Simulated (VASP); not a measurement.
The system is BeCdO2.

```
Be Cd O
1.0
     3.00027    0.00000    0.00000
    -1.50013    2.59831    0.00000
     0.00000    0.00000   12.23703
Be Cd O
2 2 4
Cartesian
  0.0000 0.0000 0.0000
  0.0000 0.0000 6.1185
  0.0000 1.7322 3.0593
  1.5001 0.8661 9.1778
  0.0000 1.7322 1.0197
  1.5001 0.8661 7.1383
  0.0000 1.7322 5.0988
  1.5001 0.8661 11.2173
```

The cell was built by a generator and needn't be a form met in nature.

| Quantity | Value |
| --- | --- |
| Program | VASP 6.6.1 |
| Task | relaxation of cell and atoms |
| Functional | PBE |
| Potentials or basis | VASP PAW PBE potentials, release 64 (Be, Cd, O) |
| Cutoff | 520 eV |
| k mesh | 5 × 5 × 2 |
| Occupations | gaussian, width 0.15 eV |
| Spin | no spin polarisation |

At the start: pressure -11.1 GPa; volume 11.92 Å³/atom.

Problem. Where does the relaxation end?

Solution. Over 7 steps the energy falls by 69.8 meV/atom and the volume is 10.81 Å³/atom (-9.3 %); space group P6_3/mmc (No. 194, to 0.05 Å).

Step by step:
```csv
step,energy change (eV),largest force (eV/Å),pressure (GPa),volume (Å³)
1,0.0000,0.9849,-11.06,95.40
2,-0.3946,1.1205,6.02,84.42
3,-0.4612,1.0747,0.85,87.16
4,-0.5212,0.6278,1.04,85.05
5,-0.5582,0.0095,0.62,85.86
6,-0.5582,0.0164,0.73,85.89
7,-0.5583,0.0135,-0.43,86.51
```

Final structure:
```yaml
crystal:
  lattice:
    - [2.92330, 0.00000, 0.00000]
    - [-1.46165, 2.53165, 0.00000]
    - [0.00000, 0.00000, 11.68869]
  atoms:
    - { symbol: Be, position: [0.00000, 0.00000, 0.00000] }
    - { symbol: Be, position: [0.00000, 0.00000, 0.50000] }
    - { symbol: Cd, position: [0.33333, 0.66667, 0.25000] }
    - { symbol: Cd, position: [0.66667, 0.33333, 0.75000] }
    - { symbol: O, position: [0.33333, 0.66667, 0.07746] }
    - { symbol: O, position: [0.66667, 0.33333, 0.57746] }
    - { symbol: O, position: [0.33333, 0.66667, 0.42254] }
    - { symbol: O, position: [0.66667, 0.33333, 0.92254] }
```

Caveat: the k mesh is coarse (spacing up to 0.48 Å⁻¹), so the values aren't converged.

Cost: the PBE cell relaxation behind this (8 atoms in its input) took 75 s of wall time on one MPI rank of Intel Xeon Platinum 8259CL (Skylake/Cascade Lake). Launch command: `mpirun -np 1 vasp_std > vasp.out`. The host was shared, so the time is rough.
